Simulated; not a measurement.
Al2O3 in the A-La2O3-type structure, relaxed with r2SCAN: space group P-3m1 (No. 164), trigonal; a = 2.864 Å, c = 6.833 Å in the conventional setting, 9.71 Å³ an atom. Al is surrounded by 6 O at 1.78–2.14 Å; O is surrounded by 6 Al at 2.14 Å; O is surrounded by 3 Al at 1.78 Å. The primitive cell holds 5 atoms in 48.55 Å³. No spin polarisation. The prototype was imposed, so other structures may be more stable.

Computed values: HSE06 (6×6×2) gives a least gap of 6.59 eV, with the direct gap within 0.05 eV of it. PBEsol's static dielectric constant, on its own cell and averaged over directions, is 20.8.

Q: What is the density?

A: The cell holds 2 Al, 3 O: M = 2×26.982 + 3×15.999 = 101.96 u in V = 48.55 Å³. ρ = 1.66054 × M/V = 1.66054 × 101.96/48.55 = 3.487 g/cm³, for the static r2SCAN lattice.

Q: At what wavelength does absorption set in by HSE06, excitons left aside?

A: λ = 1239.84 eV nm/E: 188 nm for the least gap. That lies in the ultraviolet, so by this gap the crystal is transparent to visible light.

Q: As a gate dielectric 3 nm thick, what equivalent oxide thickness and capacitance would it have, with 3.9 for amorphous SiO₂?

A: EOT = t × 3.9/κ = 3 × 3.9/20.8 = 0.56 nm; C/A = ε₀κ/t = 8.854 × 20.8/3 = 61.4 fF/µm². This takes the ideal crystal's mean κ, without interface layers; the tensor is anisotropic (5.4, 28.5, 28.5), so an oriented film differs.

The meshes of the hybrids are coarse, so their gaps aren't converged to the digits shown.

For a response run the program warns that the ground state's bands aren't all converged, so ε∞ carries an extra error.

Run times: 7 timed runs behind this took 1.7 to 50 s of wall time each (median 18 s), on 2 threads of AMD EPYC 7R13 (Zen 3), plus one NVIDIA H100 GPU for 2 of the runs. Among them: PBE band structure (5 atoms), 1.8 s on 2 threads; PBEsol phonon run, 18 s on one NVIDIA H100 GPU, with 2 threads; PBEsol relaxation (5 atoms), 21 s on 2 threads; PBE relaxation (5 atoms), 50 s on 2 threads. This isn't a like-for-like benchmark. The hosts were shared, so the times are rough. The program was a development build.
